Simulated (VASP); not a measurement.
# H₂O₂: constrained RPA: how the levels kept from screening move one pair's Coulomb integrals

H₂O₂, molecule in box, 4 atoms in the cell. PBE, constrained RPA for the effective Coulomb interaction; PAW potentials O_GW, H_GW (PBE set).

Room added around the molecule (Å): 8; Target states: HOMO and LUMO; Empty bands asked for: 243; Cutoff of the response function (eV): 80.

## Input

INCAR.step1:
```
SYSTEM = HO
ENCUT = 420
PREC = Accurate
ISMEAR = -1
SIGMA = 0.02
LASPH = .True.
EDIFF = 1E-7
GGA = PE
ALGO = Normal
NELM = 150
LWAVE = .True.
LCHARG = .False.
```

INCAR.step2, as INCAR.step1 but for:
```
- NELM = 150
+ NELM = 40
+ NELMIN = 12
+ NBANDS = 250
+ LOPTICS = .True.
```

INCAR.step3:
```
SYSTEM = HO
ENCUT = 420
PREC = Accurate
ISMEAR = -1
SIGMA = 0.02
LASPH = .True.
GGA = PE
ALGO = CRPA
NBANDS = 252
ENCUTGW = 80
PRECFOCK = Fast
LOCALIZED_BASIS = BLOCH
LWAVE = .False.
LCHARG = .False.
NTARGET_STATES = 7 8
```

INCAR.step4, as INCAR.step3 but for:
```
+ NCRPA_BANDS = 7 8
```

INCAR.step5 to INCAR.step6 change the same tag again: NCRPA_BANDS = 6 7 8 9, 5 6 7 8 9 10.

KPOINTS:
```
k-points
0
Gamma
  1 1 1
```

POSCAR:
```
HO
1.0
    8.7400000000      0.0000000000      0.0000000000
    0.0000000000     10.0900000000      0.0000000000
    0.0000000000      0.0000000000      9.1700000000
O H
2 2
Direct
    0.4577288300      0.4497026700      0.5162868000
    0.5189530900      0.5794846300      0.5355125300
    0.5347540000      0.3965906800      0.5639203900
    0.5422711700      0.6034093200      0.4360796100
```

Commands (each step's output is kept before the next begins):
```
cat potpaw_PBE.64/O_GW/POTCAR potpaw_PBE.64/H_GW/POTCAR > POTCAR
cp INCAR.step1 INCAR
mpirun -np 4 vasp_std > vasp.out
cp INCAR.step2 INCAR
mpirun -np 4 vasp_std > vasp.out
cp INCAR.step3 INCAR
mpirun -np 4 vasp_std > vasp.out
rm WFULL*.tmp
cp INCAR.step4 INCAR
mpirun -np 4 vasp_std > vasp.out
rm WFULL*.tmp
cp INCAR.step5 INCAR
mpirun -np 4 vasp_std > vasp.out
rm WFULL*.tmp
cp INCAR.step6 INCAR
mpirun -np 4 vasp_std > vasp.out
```

## Result

- Smallest screened Coulomb mean in the table (eV): 9.59
- Largest (eV): 9.61

The same integrals with different levels kept from screening:

| Transitions left out of the screening | Number of target states | Screened Coulomb mean (eV) | Screened exchange between states (eV) | Bare exchange between states (eV) |
|---|---|---|---|---|
| nothing | 2 | 9.59 | 0.45 | 0.53 |
| HOMO and LUMO (bands 7 to 8) | 2 | 9.60 | 0.48 | 0.53 |
| HOMO-1 to LUMO+1 (bands 6 to 9) | 2 | 9.60 | 0.48 | 0.53 |
| HOMO-2 to LUMO+2 (bands 5 to 10) | 2 | 9.61 | 0.48 | 0.53 |

Target levels:

| Band | Energy (eV) | Occupation |
|---|---|---|
| 7 | -6.17 | 1.00 |
| 8 | -0.91 | 0.00 |

Limits: another level lies only 0.10 eV from the targets, so small changes of the settings can swap it in.

VASP 6.6.1 took 72 s on 4 cores (Intel Xeon Platinum 8259CL @ 2.50GHz (Skylake/Cascade Lake)), a shared host.
